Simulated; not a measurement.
These are results of an electronic-structure code, DFT PBE, scalar-relativistic, plane waves, PAW, not measurements. All cells share a 420 eV cutoff and Γ-centred k meshes spaced at most about 0.3 Å⁻¹ (about 0.25 or finer for metals, 2π included). Spin is collinear in cells that carry moments; the others ran without spin or lost their moments.

Temperature and zero-point effects are left out.

Compare these two cells of Li3TiO3, each relaxed at this level.

A. (no moments)

```
Li Ti O
1.0
     4.05218    0.00000    0.00000
     0.00000    4.05218    0.00000
     0.00000    0.00000    4.05218
Li Ti O
3 1 3
Direct
  0.00000 0.50000 0.50000
  0.50000 0.00000 0.50000
  0.50000 0.50000 0.00000
  0.00000 0.00000 0.00000
  0.50000 0.00000 0.00000
  0.00000 0.50000 0.00000
  0.00000 0.00000 0.50000
```

B. (parallel moments up to 0.2 μB)

```
Li Ti O
1.0
    -1.97287    1.97287    4.53259
     1.97287   -1.97287    4.53259
     1.97287    1.97287   -4.53259
Li Ti O
3 1 3
Direct
  0.34054 0.84054 0.50000
  0.84054 0.34054 0.50000
  0.53545 0.53545 0.00000
  0.10271 0.10271 0.00000
  0.07118 0.57118 0.50000
  0.57118 0.07118 0.50000
  0.30983 0.30983 0.00000
```

Question: Which would you expect to be lower, and how large is the difference?

Answer: A is lower, by 24 meV/atom. A has space group Pm-3m (No. 221), 9.5 Å³/atom and no gap on its mesh; B has space group I4mm (No. 107), 10.1 Å³/atom and no gap. Counting O atoms around Li and Ti (those within 1.25 times the shortest such distance or 1.15 times the sum of covalent radii, 1.27 where that leaves under three; a plus sign parts nearer from farther groups; a slash parts the counts of unlike sites), A has Li 4, Ti 6 and B has Li 3+1/5, Ti 5. Their magnetic states differ too. The denser one is the lower, and pressure would at first widen the difference. In A, Li is surrounded by 4 O at 2.03 Å, 4 Ti at 2.87 Å and 8 Li at 2.87 Å; Ti is surrounded by 6 O at 2.03 Å and 12 Li at 2.87 Å; O is surrounded by 2 Ti at 2.03 Å and 4 Li at 2.03 Å. In B, Li on a site of symmetry 2mm has 3 O at 1.99–2.09 Å, 1 O at 2.44 Å, 6 Li at 2.65–2.79 Å and 4 Ti at 2.92–3.09 Å; Ti is surrounded by 1 O at 1.88 Å, 4 O at 1.99 Å and 12 Li at 2.86–3.09 Å; O on a site of symmetry 2mm is surrounded by 2 Ti at 1.99 Å and 3 Li at 2.00–2.09 Å; 2 more sites not described. Both come from invented guesses.

The k mesh leaves some 4 meV/atom of noise in the energy of each metallic cell. Another magnetic order may lie lower. Cells relaxed within their symmetry can be saddle points.
